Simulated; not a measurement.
## Rb3Sr3Pb2, before and after

A trial structure of Rb3Sr3Pb2 was built thus: random cell by space group and Wyckoff sites (P-62m, No. 189). Lengths were set from tabulated atomic sizes, so they are only a guess.

start:

Space group P-62m (No. 189). a = 7.132 Å, b = 7.132 Å, c = 6.768 Å, α = 90.00°, β = 90.00°, γ = 120.00°
```tsv
atom	site	symmetry	x	y	z
Rb	3g	m2m	0.4525	0.0000	0.5000
Sr	3f	m2m	0.7137	0.0000	0.0000
Pb	2e	3.m	0.0000	0.0000	0.7227
```

Computed with an electronic-structure code, DFT PBE, scalar-relativistic, plane waves, PAW. Cutoff 420 eV, Gaussian smearing, Γ-centred meshes. Cell and atoms relax first on a coarse mesh, the cell is then made exact in the group found at 0.06 to 0.08 Å, and last on a converged mesh; the steps can't lower the symmetry of their start. No spin polarisation.

end:

Space group P-62m (No. 189). a = 7.822 Å, b = 7.822 Å, c = 7.994 Å, α = 90.00°, β = 90.00°, γ = 120.00°
| atom | site | symmetry | x | y | z |
| --- | --- | --- | --- | --- | --- |
| Rb | 3g | m2m | 0.4439 | 0.0000 | 0.5000 |
| Sr | 3f | m2m | 0.6857 | 0.0000 | 0.0000 |
| Pb | 2e | 3.m | 0.0000 | 0.0000 | 0.6967 |

The symmetry stays P-62m (No. 189). The volume per atom grows by 42.1 %, from 37.3 to 53.0 Å³. The shortest distance goes from 2.77 Å (Sr–Pb) to 3.14 Å (Pb–Pb).

```yaml
Volume_per_atom: 52.95 Å³
Density: 3.66 g/cm³
Formation_energy: −0.08 eV/atom
Gap_on_the_6×6×4_mesh_of_the_8-atom_cell: 0 eV (a metal)
```

Formation energies are uncorrected and refer to the elements' standard structures at the same level. A negative formation energy is needed for stability but isn't enough: competing phases decide.

The last run used Gaussian smearing of 0.10 eV. Spin–orbit coupling, which can matter for Pb, is left out. A later test with randomly moved atoms came back to the same energy, though modes that don't fit the test's cell weren't probed.

Timing: of two of the runs behind this (PBE cell relaxation; inputs of 8 atoms), the shorter needed 66 s of wall time and the longer 6 min, on one thread of Arm Neoverse V2. Launch command: `dft run input.yaml --threads 1 --pin off --max-ram 2560MiB --backend cpu --events-out ev --progress --plain --runs-dir out`. The hosts were shared, so the times are rough. The program was a development build.
